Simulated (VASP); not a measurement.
Runs of VASP 6.6.1 on Te2Os. The structure is cubic, space group Fm-3m (No. 225). Conventional cell: a = 6.711 Å, b = 6.711 Å, c = 6.711 Å, α = 90.00°, β = 90.00°, γ = 90.00°. Around Os (site symmetry m-3m) lie 8 Te at 2.91 Å. Te (site symmetry -43m) has 4 Os at 2.91 Å as nearest neighbours. The cell comes from a database or a generator and needn't be the stable form of this composition.

```csv
level,potentials or basis,pressure (GPa)
AM05,"VASP PAW PBE potentials, release 64 (Os, Te)",(c)
BLYP,"VASP PAW PBE potentials, release 64 (Os, Te)",-0.6
r2SCAN,"VASP PAW PBE potentials, release 64 (Os, Te)",-9.2
PW91,"VASP PAW PBE potentials, release 64 (Os, Te)",(b)
LDA,"VASP PAW LDA potentials, release 64 (Os, Te)",-13.5
RPBE,"VASP PAW PBE potentials, release 64 (Os, Te)",(a)
TPSS,"VASP PAW PBE potentials, release 64 (Os, Te)",-8.8
PBE,"VASP PAW PBE potentials, release 64 (Os, Te)",-7.8
```

Alike in all rows: task band structure; no spin polarisation; cell as given; k mesh 7 × 7 × 7; cutoff (eV) 520; smearing fermi-dirac 0.05 eV.

Question: Estimate the missing entries.

Answer: (a) -6.1; (b) -7.1; (c) -12.2.

Caveats: the PAW data sets were made with another functional, which shifts forces and pressure a little (some runs).

Not every run made on this cell is shown here.

Cost: 8 timed runs behind this (inputs of 3 atoms) needed 2.3 to 7.6 min of wall time each (median 2.8 min), on one MPI rank of AMD EPYC 7R13 (Zen 3). For example: BLYP band structure, 2.3 min; LDA band structure, 2.5 min; PBE band structure, 3.1 min; TPSS band structure, 7.6 min. Each time covers all that its run computed. The hosts were shared with other jobs, which can slow a run.
